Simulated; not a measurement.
What DFT gives for NbGeS

```
Nb Ge S
1.0
     0.06143    0.03330    4.71814
     3.35473    0.02594    0.04470
     1.69147    5.86513   -2.29486
Nb Ge S
2 2 2
Cartesian
  3.4959 1.4767 2.4755
  1.6469 4.4156 0.1027
  3.3950 5.8166 -1.1465
  3.4118 5.8298 1.2399
  3.5597 2.4438 0.0203
  1.7990 3.4365 2.3944
```

Method: PBE, no spin polarisation; PAW, plane waves to 420 eV, 4×6×3 Γ-centred mesh, fermi-dirac occupations (width 0.1 eV), atoms fixed.

Problem. Describe some of the short contacts.

Solution. Ge–Ge at 2.33 Å: least valence density 0.58 e/Å³ and ELF 0.70 there. Nb–Ge at 2.38 Å: least valence density 0.60 e/Å³ and ELF 0.45 there. Nb–S at 2.47 Å: least valence density 0.52 e/Å³ and ELF 0.31 there. These are pseudo-fields; inside the PAW spheres they differ from the all-electron ones.

Problem. Is the cell too large or too small?

Solution. The pressure is 27.4 GPa (compression positive), so with the atoms held at these fractions the cell would first expand; the forces are large, so a full relaxation may end otherwise. The principal stresses 19.3, 29.9, 33.0 GPa differ, so its shape would change too.

Problem. Where is the largest force?

Solution. The largest is on Nb2: 6.15 eV/Å, components (2.68, -5.35, -1.41). It makes 155° with the line to a nearest neighbour, Ge4 at 2.38 Å, pointing away from it.

Problem. What is the formation energy?

Solution. -0.26 eV an atom against the elements' usual phases (free molecules for gases, crystals otherwise, with no correction for O₂ or N₂), so it is bound against them; other compounds may still compete. Relaxing would lower it.

Problem. What happens at the Fermi level?

Solution. It is a metal, with about 1.6 states/eV a cell as the mean within 0.25 eV of the Fermi level, mostly Nb d (52 %), Ge p (23 %) and S p (20 %).

Origin: a cell with some sites substituted, so it need not be a known compound. Caveats: many states at the Fermi level without spin polarisation, so a magnetic state may lie lower; the k mesh is coarse if the cell is a metal; atoms or cell far from equilibrium.

Cost: the run behind this (6 atoms in its input) took 18 s on 2 threads (processor not recorded). The program was a development build.
